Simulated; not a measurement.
**Calculated with an electronic-structure code: KSO₂F, settings compared**

input.yaml:

```yaml
crystal:
  lattice:
    - [6.921627, 0.0, 0.0]
    - [0.0, 5.686317, 0.0]
    - [-1.359619, 0.0, 4.480664]
  atoms:
    - { symbol: F, position: [0.8754, 0.25, 0.7676] }
    - { symbol: F, position: [0.1246, 0.75, 0.2324] }
    - { symbol: O, position: [0.6963, 0.0418, 0.3311] }
    - { symbol: O, position: [0.3037, 0.5418, 0.6689] }
    - { symbol: O, position: [0.3037, 0.9582, 0.6689] }
    - { symbol: O, position: [0.6963, 0.4582, 0.3311] }
    - { symbol: S, position: [0.83, 0.25, 0.4204] }
    - { symbol: S, position: [0.17, 0.75, 0.5796] }
    - { symbol: K, position: [0.28592, 0.25, 0.1555] }
    - { symbol: K, position: [0.71408, 0.75, 0.8445] }
  symmetry: { tolerance: 0.0003 }
kpoints:
  mp_grid: { grid: [3, 3, 4], shift: [0, 0, 0] }
magnetization:
  spin_polarized: false
scf:
  occupations: { method: fermi_dirac, width: 0.1025 }
hamiltonian:
  pseudopotentials: { kind: paw }
  xc: pbe
basis:
  ecutwfc: 420
output:
  forces: true
  stress: true
  eigenvalues: true
  write_density: true
  write_potential: true
  elf: true
  volumetric_format: npy
```

Run with:

```bash
dft run input.yaml --threads 1 --pin off --max-ram 2560MiB --backend cpu --events-out ev --progress --plain --runs-dir out
```

Origin of the cell: a known structure type with other elements, at an estimated volume, so it need not be a known compound.

Output of this run (shortened):

```
Pseudopotentials: kind: paw
Pseudopotential: F, paw, valence charge 7, recommended cutoff 420 eV (normal), F.paw
Pseudopotential: O, paw, valence charge 6, recommended cutoff 420 eV (normal), O.paw
Pseudopotential: S, paw, valence charge 6, recommended cutoff 420 eV (normal), S.paw
Pseudopotential: K, paw, valence charge 9, recommended cutoff 420 eV (normal), K.paw
Functional definition: PBE
  exchange = pbe_x(kappa = kappa, mu = beta*pi^2/3)
  correlation = pbe_c(beta = beta)
Crystal: 10 atoms, lattice volume = 176.353 Å³
Basis set: ecut = 420 eV, 3449 PW (Γ), exchange–correlation on 96×80×64 points (8 copies of the dense FFT grid, shifted against one another)
Bands: 44, of which v1, the nominal top of the filled ones, is band 34 counted from 1 (33 counted from 0)
Symmetry: 4 space group operations
[… 10 lines left out …]
Initial density: superposition of atomic densities (neutral atoms: chi_scale 0, normalization atom), corrected by the library's trained network
Functional: x = pbe(κ = 0.804, μ = 0.219515), c = pbe(β = 0.066725)
SCF iter   1: F=—  HF=-8767.801974 eV  Δρ=1.86e-3  dr2=2.37e-3
SCF iter   2: F=—  HF=-8767.800140 eV  Δρ=9.79e-4  dr2=6.80e-4
SCF iter   3: F=—  HF=-8767.804404 eV  Δρ=4.80e-4  dr2=2.28e-4
SCF iter   4: F=—  HF=-8767.804617 eV  Δρ=1.55e-4  dr2=3.03e-5
SCF iter   5: F=—  HF=-8767.804867 eV  Δρ=5.14e-5  dr2=3.89e-6
SCF iter   6: F=—  HF=-8767.804871 eV  Δρ=1.03e-5  dr2=1.67e-7
SCF iter   7: F=-8767.804872 eV  HF=-8767.804872 eV  Δρ=7.34e-6  dr2=6.49e-8
SCF 1 converged in 7 iterations: F = -8767.804872 eV  dr2 = 6.49e-8
SCF converged after 7 iterations
Free energy (F): -8767.804872 eV
Harris-Foulkes:  -8767.804872 eV  (|F-HF|=4.42e-8)
Internal energy: -8767.804872 eV  (E = F + TS)
E sigma→0 (E₀):  -8767.804872 eV
Fermi energy:    4.899531 eV
--- Per-component energies (eV) ---
  E_band       = -517.457152
  E_kinetic    = 1855.450272
  E_local      = -4905.113694  (includes V_loc(G=0)·N_el)
  E_nonlocal   = 421.059410
  E_hartree    = 1772.785847
  E_xc         = -921.796928
  E_vxc        = -1089.198060  (∫ρ·V_xc dr)
  E_paw        = -3799.388366  (= ΣΔE_a)
  E_vpaw       = -345.243040  (= ΣTr[D̂ρ^β])
  E_aug_tail   = 0.013946  (compensation charges beyond the density's cutoff)
  E_ewald      = -3190.815359
  E_smearing   = -0.000000  (= −TS)
  Σ components = -8767.804872   (vs F -8767.804872, Δ=0.00e0)
--- Forces (eV/Å), atoms counted from 1 ---
  atom   1  F     -0.505028     0.000000     3.790809
  atom   2  F      0.505028     0.000000    -3.790809
  atom   3  O      0.033894    -0.896747     0.210876
  atom   4  O     -0.033894    -0.896747    -0.210876
  atom   5  O     -0.033894     0.896747    -0.210876
  atom   6  O      0.033894     0.896747     0.210876
  atom   7  S      0.391715     0.000000    -4.353171
  atom   8  S     -0.391715     0.000000     4.353171
  atom   9  K      0.324602     0.000000     0.097493
  atom  10  K     -0.324602     0.000000    -0.097493
  max |Σ_I F_I| component: 1.11e-16 eV/Å
--- Stress (GPa, compression-positive) ---
        0.854949       0.000000      -1.121447
        0.000000       5.453372       0.000000
       -1.121448       0.000000      10.513246
  P = ⅓ Tr σ = 5.6072 GPa (56.072 kbar)
```

The same input was run again with these changes:

1. `basis.xc_grid` default → 4; `crystal.symmetry` { tolerance: 0.0003 } → { detect: false }
2. `basis.ecutwfc` 420 → "200 eV"
3. `hamiltonian.xc` pbe → lda
4. `basis.ecutwfc` 420 → "550 eV"

```json
{"run": "base", "end": "converged", "SCF iterations": "7", "P (GPa)": "5.61", "max force component (eV/Å)": "4.353", "moment (μB)": "–", "ΔE(σ→0) (meV/atom)": "0"}
{"run": "1", "end": "converged", "SCF iterations": "7", "P (GPa)": "5.61", "max force component (eV/Å)": "4.353", "moment (μB)": "–", "ΔE(σ→0) (meV/atom)": "-0.01"}
{"run": "2", "end": "converged", "SCF iterations": "8", "P (GPa)": "4.67", "max force component (eV/Å)": "5.022", "moment (μB)": "–", "ΔE(σ→0) (meV/atom)": "5094.59"}
{"run": "3", "end": "converged", "SCF iterations": "8", "P (GPa)": "0.54", "max force component (eV/Å)": "4.089", "moment (μB)": "–", "ΔE(σ→0) (meV/atom)": "–"}
{"run": "4", "end": "converged", "SCF iterations": "8", "P (GPa)": "5.62", "max force component (eV/Å)": "4.353", "moment (μB)": "–", "ΔE(σ→0) (meV/atom)": "-3.39"}
```

Energies are compared only where functional, datasets, charge and starting cell are the same.

Not properties of the system: run 2 (too coarse or loose: `basis.ecutwfc` = "200 eV").

Run 2: the cutoff lies below the datasets' advice.

The base run ran for 4.8 s on 1 thread of Intel(R) Xeon(R) 6975P-C (Granite Rapids) (shared host), peak memory 0.49 GiB, from the program's own first density.
